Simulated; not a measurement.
Theory: DFT PBE, scalar-relativistic, plane waves, PAW. All cells share a 420 eV cutoff and Γ-centred k meshes spaced about 0.3 Å⁻¹ or finer (0.25 for metals, 2π included). No spin polarisation.

Temperature and zero-point effects are left out.

Two forms of HfHCl3 were relaxed alike.

1. Space group P6_3/m (No. 176), hexagonal, a = 10.419 Å, c = 3.976 Å. Hf is surrounded by 2 H at 1.99 Å and 3 Cl at 2.32 Å; H is surrounded by 2 Hf at 1.99 Å; Cl is surrounded by 1 Hf at 2.32 Å.

2. Space group Immm (No. 71), orthorhombic, a = 3.967 Å, b = 5.044 Å, c = 15.152 Å. Hf has 2 H at 1.98 Å, 2 Cl at 2.35 Å and 2 Cl at 2.52 Å; H is surrounded by 2 Hf at 1.98 Å; around Cl on a site of symmetry mm2 lies 1 Hf at 2.35 Å; Cl on a site of symmetry mmm has 2 Hf at 2.52 Å.

Problem. Which is lower in energy, and by how much?

Solution. Cell 1 is lower, by 63 meV/atom. Cell 1 has space group P6_3/m (No. 176), 37.4 Å³/atom and a gap of 3.37 eV on its mesh; cell 2 has space group Immm (No. 71), 30.3 Å³/atom and a gap of 1.83 eV. Counting Cl or H atoms around Hf (for each partner element, those within 1.25 times its shortest distance or 1.15 times the sum of covalent radii, where it is the nearest in units of that sum or under 1.3; a plus sign parts groups by distance over the sum of covalent radii), cell 1 has Hf 3+2 and cell 2 has Hf 6. Both come from trial cells of a structure search, whose lowest cell (Pc, 35.6 Å³/atom) lies 54 meV/atom below the lower of the two.

No dispersion correction is applied, so the spacing and binding between layers, chains or molecules are poorly described (P6_3/m, Immm), and this can change margins and order among such cells. These runs have no spin–orbit coupling, which can matter for Hf. Kohn–Sham gaps at this level usually fall short of measured ones. With hydrogen, zero-point motion can shift such differences by 10 meV/atom or more. With atoms moved at random, cell 1 came back. Cell 2 had no clear such test and can be a saddle point. Some candidate types were left out of the draw beforehand, so a known form may be missing.

Time and hardware: 3 of the runs behind this (PBE cell relaxation; inputs of 5 to 10 atoms) needed 19 to 66 s of wall time each, on one thread of Intel Xeon 6975P-C (Granite Rapids). Launch command: `dft run input.yaml --threads 1 --pin off --max-ram 2560MiB --backend cpu --events-out ev --progress --plain --runs-dir out`. The hosts were shared, so the times are rough. The program was a development build.
